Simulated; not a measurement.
A trial cell of La3NO2, before relaxation:

```
CELL_PARAMETERS angstrom
-1.89700 1.89700 8.04750
1.89700 -1.89700 8.04750
1.89700 1.89700 -8.04750
ATOMIC_POSITIONS crystal
La 0.83330 0.83330 0.00000
La 0.16670 0.16670 0.00000
La 0.50000 0.50000 0.00000
N 0.00000 0.00000 0.00000
O 0.66670 0.66670 0.00000
O 0.33330 0.33330 0.00000
```

These are results of DFT PBE, scalar-relativistic, plane waves, PAW, not measurements. Cutoff 420 eV, Gaussian smearing, Γ-centred meshes. Cell and atoms relax first on a coarse mesh, the cell is then made exact in the group found at 0.06 to 0.08 Å, and last on a converged mesh; the steps can't lower the symmetry of their start. No spin polarisation.

A guess keeps its type if space group and coordination stay and the shape of the cell changes little (axis ratios within about 15 %, angles within 6°); the volume may change.

Problem. Does this structure survive the relaxation?

Solution. It keeps its type. The symmetry stays I4/mmm (No. 139). The volume per atom shrinks by 8.4 %, from 19.3 to 17.7 Å³. The shortest distance goes from 2.68 Å (La–N and La–O) to 2.56 Å (La–N). The ratio c/a of the conventional cell changes by a factor of 0.99. Counting neighbours within 15 % of an atom's shortest distance, the start has La 6, N 6, O 6 and the end La 6, N 6, O 6.

The last run used a 12×12×12 mesh for its 6-atom cell and Gaussian smearing of 0.10 eV. A later test with randomly moved atoms came back to the same energy, though modes that don't fit the test's cell weren't probed. Another cell of the same search, in Immm, lies 20 meV/atom lower, so this cell isn't the stable form at this level.

Cost: 3 of the runs behind this (PBE cell relaxation; inputs of 6 atoms) needed 14 to 70 s of wall time each, on one thread of AMD EPYC 9R45 (Zen 5). Launch command: `dft run input.yaml --threads 1 --pin off --max-ram 2560MiB --backend cpu --events-out ev --progress --plain --runs-dir out`. The hosts were shared with other jobs. The program was a development build.
